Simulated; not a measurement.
Fcc Pt (100), 5 layers, DFT, r2SCAN, all-electron LAPW, non-relativistic, on 2 threads of Intel(R) Xeon(R) Platinum 8488C (Sapphire Rapids) (shared host).

Command: `dft run input.yaml --threads 2 --pin off --max-ram 4096MiB --backend cpu --events-out ev --progress --plain --runs-dir out`

```yaml
crystal:
  lattice:
    - [2.7871309958, 0.0, 0.0]
    - [0.0, 2.7871309958, 0.0]
    - [0.0, 0.0, 23.8832]
  atoms:
    - { symbol: Pt, position: [0.0, 0.0, 0.337607687] }
    - { symbol: Pt, position: [0.5, 0.5, 0.4180028613] }
    - { symbol: Pt, position: [0.0, 0.0, 0.499999999] }
    - { symbol: Pt, position: [0.5, 0.5, 0.5819971387] }
    - { symbol: Pt, position: [0.0, 0.0, 0.662392314] }
kpoints:
  mp_grid: { grid: [13, 13, 1] }
scf:
  occupations: { method: fermi_dirac, width: 0.1 }
hamiltonian:
  xc: r2scan
  pseudopotentials:
    kind: all_electron
    lapw: { basis_error: 0.001 }
    relativity: none
output:
  forces: true
  stress: true
  eigenvalues: true
efield:
  axis: 3
  amplitude: 0
  dipole_correction: true
```

(1) How large is the problem that the program sets up?

(2) About how long does it take, and how much memory?

## Answers

(1) 28 irreducible k-points, 1941 plane waves at Γ, 126 bands.

(2) 2.7 min of wall time for 12 SCF iterations, with a peak of 1.4 GiB. Times on shared machines scatter by tens of per cent.
